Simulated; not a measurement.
**What a trial cell of Ta3Si relaxes into**

Method: DFT PBE, scalar-relativistic, plane waves, PAW. Cutoff 420 eV, Γ-centred k mesh, Gaussian smearing, no spin polarisation in the final step.

The start puts Ta3Si on the Cu3Au (L1_2) structure type (Pm-3m, No. 221), with Si in place of Au, Ta in place of Cu, at a guessed volume.

```
CELL_PARAMETERS angstrom
3.98860 0.00000 0.00000
0.00000 3.98860 0.00000
0.00000 0.00000 3.98860
ATOMIC_POSITIONS crystal
Ta 0.00000 0.50000 0.50000
Ta 0.50000 0.00000 0.50000
Ta 0.50000 0.50000 0.00000
Si 0.00000 0.00000 0.00000
```

Cell and atoms relax at zero pressure; the relaxation can't lower the symmetry of the start. After a coarse first stage the cell is made exact in the group found at 0.06 Å.

Energies over the elements count from the elements' standard structures at the same level, with no empirical corrections.

(1) What does it relax into?

(2) What are its volume, energy, density and gap?

Results:

(1) It keeps Pm-3m (No. 221). The result has the Cu3Au (L1_2) structure. Conventional cell: a = 4.079 Å. Ta has 4 Si at 2.88 Å and 8 Ta at 2.88 Å; Si is coordinated by 12 Ta at 2.88 Å.

```
Ta Si
1.0
     4.07856    0.00000    0.00000
     0.00000    4.07856    0.00000
     0.00000    0.00000    4.07856
Ta Si
3 1
Direct
  0.00000 0.50000 0.50000
  0.50000 0.00000 0.50000
  0.50000 0.50000 0.00000
  0.00000 0.00000 0.00000
```

(2) The volume per atom is 16.96 Å³. The density is 13.97 g/cm³ and the energy over the elements is -0.15 eV/atom. The gap on the 12×12×12 mesh is 0 eV (a metal).

The final run used a 12×12×12 mesh on its 4-atom cell and 0.10 eV smearing. The k mesh leaves about 4 meV/atom of noise in metals. Spin–orbit coupling is left out. A structure relaxed within its symmetry needn't be a true minimum.

Timing: 5 timed runs behind this took 0.91 to 26 s of wall time each (median 5 s), on one thread (processor not recorded). Of these: PBE single point, 0.91 s; PBE cell relaxation (2 runs), 5 to 26 s each. This isn't a like-for-like benchmark. The program was a development build.
